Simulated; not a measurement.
The cell below belongs to a search over invented structures; it isn't taken from experiment.

Input and command of a plane-wave DFT calculation:

```yaml
crystal:
  lattice:
    - [3.6490395319, 0.0, 0.0]
    - [0.0, 4.262977413, 0.0]
    - [0.0, 0.0, 9.0685503174]
  atoms:
    - { symbol: Rb, position: [0.0, 0.5, 0.8982325884] }
    - { symbol: Rb, position: [0.0, 0.0, 0.5702796917] }
    - { symbol: Br, position: [0.5, 0.5, 0.2605843505] }
    - { symbol: F, position: [0.5, 0.0, 0.8715950045], spin: 1.0 }
    - { symbol: F, position: [0.5, 0.0, 0.2769749004], spin: 1.0 }
    - { symbol: F, position: [0.5, 0.5, 0.6223323845], spin: 1.0 }
basis:
  ecutwfc: 420
kpoints:
  mp_grid: { grid: [6, 4, 2] }
hamiltonian:
  xc: pbe
scf:
  occupations: { method: gaussian, width: 0.1 }
  lower_state_search: "off"
output:
  forces: true
  stress: true
  eigenvalues: true
  populations: true
magnetization:
  spin_polarized: true
```

```bash
dft run input.yaml --threads 1 --pin off --max-ram 2560MiB --backend cpu --events-out ev --progress --plain --runs-dir out
```

Processor: Arm Neoverse V1, 1 thread, on a host shared with other jobs.

Q: Estimate time, memory and problem size.

A: About 60 s, peak memory 0.41 GiB. It solves 31 bands at 24 k points (after reduction by symmetry) with about 2757 plane waves, in 30 SCF iterations.
